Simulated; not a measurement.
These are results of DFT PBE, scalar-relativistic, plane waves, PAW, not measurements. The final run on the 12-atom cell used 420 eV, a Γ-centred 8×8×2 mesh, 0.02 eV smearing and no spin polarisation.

Formation energies are uncorrected and refer to the elements' standard structures at the same level.

Q: Find a candidate tetragonal semiconductor made of Cd, Se and Zn, with a gap near 1.0 eV, a formation energy near −0.69 eV/atom and a density near 5.16 g/cm³, in a cell of 12 atoms.

A: Zn5CdSe6, space group P-4m2 (No. 115). Zn on a site of symmetry 2mm has 4 Se at 2.49 Å; Zn on a site of symmetry -4m2 has 4 Se at 2.49 Å; around Cd lie 4 Se at 2.65 Å; Se on its first site is surrounded by 4 Zn at 2.49 Å; 3 more sites not described.

```cif
data_structure
_symmetry_space_group_name_H-M 'P-4m2'
_symmetry_Int_Tables_number 115
_cell_length_a 4.0973
_cell_length_b 4.0973
_cell_length_c 17.5168
_cell_angle_alpha 90.000
_cell_angle_beta 90.000
_cell_angle_gamma 90.000
_cell_volume 294.07
loop_
_atom_site_label
_atom_site_type_symbol
_atom_site_symmetry_multiplicity
_atom_site_Wyckoff_symbol
_atom_site_fract_x
_atom_site_fract_y
_atom_site_fract_z
_atom_site_occupancy
Zn1 Zn 2 e 0.00000 0.00000 0.83835 1
Zn2 Zn 1 b 0.50000 0.50000 0.00000 1
Zn3 Zn 2 f 0.50000 0.50000 0.32340 1
Cd1 Cd 1 d 0.00000 0.00000 0.50000 1
Se1 Se 2 g 0.50000 0.00000 0.91918 1
Se2 Se 2 g 0.50000 0.00000 0.24248 1
Se3 Se 2 g 0.00000 0.50000 0.40365 1
```

* Volume per atom: 24.51 Å³
* Density: 5.16 g/cm³
* Energy over the elements: −0.693 eV/atom
* Gap on the 8×8×2 mesh of the 12-atom cell: 0.96 eV

It was reached by relaxing an invented guess, and it needn't be the stable form of this composition. The answer needn't be unique; the calculation gave this one.

Kohn–Sham gaps at this level usually fall short of measured ones. The reference form of Se is held partly by dispersion forces, which this level lacks. A structure relaxed within its symmetry needn't be a true minimum.

Wall times with 12 atoms in the input, where recorded: PBE single point, 17 s; PBE cell relaxation (2 runs), 93 s to 8.8 min each. They ran on one thread of Arm Neoverse V1. Launch command: `dft run input.yaml --threads 1 --pin off --max-ram 2560MiB --backend cpu --events-out ev --progress --plain --runs-dir out`. Each time covers all that its run computed. The hosts were shared with other jobs. The program was a development build.
